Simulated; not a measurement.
HfOS, HfOSe, HfOTe: one prototype (Janus 2H monolayer), with S, Se, Te on the same site. Each was relaxed with r2SCAN, and the gaps are read on those cells (d direct, i indirect). No magnetic order and no zero-point or thermal terms; whether a cell exists isn't addressed.

| compound | a (Å) | gap, PBE (eV) | gap, r2SCAN (eV) | gap, PBE+SOC (eV) |
| --- | --- | --- | --- | --- |
| HfOS | 3.298 | 1.26 i (Γ → Γ–M (0.83)) | 1.57 i (Γ → Γ–M (0.83)) | 1.23 i (Γ → Γ–M (0.83)) |
| HfOSe | 3.359 | 0.58 i (Γ → Γ–M (0.90)) | 0.85 i (Γ → Γ–M (0.90)) | 0.47 i (Γ → K) |
| HfOTe | 3.449 | none (overlap 0.44) | none (overlap 0.28) | none (overlap 0.66) |

From HfOS to HfOSe, a changes by +0.061 Å and the r2SCAN gap by -0.73 eV. From HfOSe to HfOTe, a changes by +0.090 Å.

Only the levels marked +SOC include spin-orbit coupling.

Where bands overlap the cell is a metal at that level, and these k meshes limit energies, forces and stress.

Where an edge lies off the special points, it is a point of the mesh or the k point where a search put PBE's edge or least direct gap, reused for the other functionals, whose own edges may lie a little apart.

For some runs the program warns that the potential is rough where the density is thin, which bears on the empty states there.

Timing: 7 of the runs behind this (inputs of 3 atoms) needed 8.8 to 64 s of wall time each (median 25 s), on 2 to 4 threads of Arm Neoverse V1 (where recorded). Some hosts were shared with other jobs. The program was a development build.
